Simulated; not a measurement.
The elements of this relaxed trial crystal are hidden behind letters.

```
lattice vectors (Å)
   2.9202    0.0000    0.0000
   0.0000    2.9202    0.0000
   0.0000    0.0000   17.6712
fractional positions
X 0.0000 0.0000 0.5956
X 0.0000 0.0000 0.7573
X 0.0000 0.0000 0.9192
X 0.0000 0.0000 0.0808
X 0.0000 0.0000 0.2427
X 0.0000 0.0000 0.4044
Z 0.5000 0.5000 0.6763
Z 0.5000 0.5000 0.8386
Z 0.5000 0.5000 0.0000
Z 0.5000 0.5000 0.1614
Z 0.5000 0.5000 0.3237
Q 0.5000 0.5000 0.5000
```

The calculation used DFT PBE, scalar-relativistic, plane waves, PAW. The final run on the 12-atom cell used 420 eV, a Γ-centred 12×12×4 mesh, 0.10 eV smearing and no spin polarisation.

* Space group: P4/mmm (No. 123)
* Conventional cell: a = 2.920 Å, c = 17.671 Å
* Volume per atom: 12.56 Å³
* Density: 7.17 g/cm³
* Energy over the elements: −0.69 eV/atom
* Gap on the 12×12×4 mesh of the 12-atom cell: 0 eV (a metal)

Energies are uncorrected and count from the elements' standard states at the same level.

Question: X is a p-block element of period 3, Z is a d-block element of period 4 and Q is a d-block element of period 6. Which elements are they?

Answer: X = Al, Z = Ni, Q = Pt, so the formula is Al6Ni5Pt. Density times volume gives a mean mass of 7.17 × 12.56/1.6605 = 54.2 u per atom, and this set has 54.2 u. Al on its first site is surrounded by 4 Ni at 2.51 Å, 4 Pt at 2.67 Å and 5 Al at 2.86–2.92 Å; Ni on a site of symmetry 4mm has 8 Al at 2.51 Å, 5 Ni at 2.87–2.92 Å and 1 Pt at 3.11 Å; around Pt lie 8 Al at 2.67 Å, 4 Pt at 2.92 Å and 2 Ni at 3.11 Å; 4 more sites not described. Other sets within the hints have nearly the same mass, so mass alone doesn't settle it; this one was computed.

These runs have no spin–orbit coupling, which can matter for Pt. Trial moments died out on the coarse mesh, so the last step has no spin; another magnetic start might hold. Symmetry constrained the relaxation, so the result can be a saddle point.

Wall-clock times with 12 atoms in the input, where recorded: PBE single point, 21 s; PBE cell relaxation (2 runs), 88 s to 3.2 min each. They ran on 4 threads of Intel Xeon at 2.5 GHz (Skylake/Cascade Lake). Launch command: `dft run input.yaml --threads 4 --pin off --max-ram 8192MiB --backend cpu --events-out ev --progress --plain --runs-dir out`. This isn't a like-for-like benchmark. The hosts were shared with other jobs. The program was a development build.
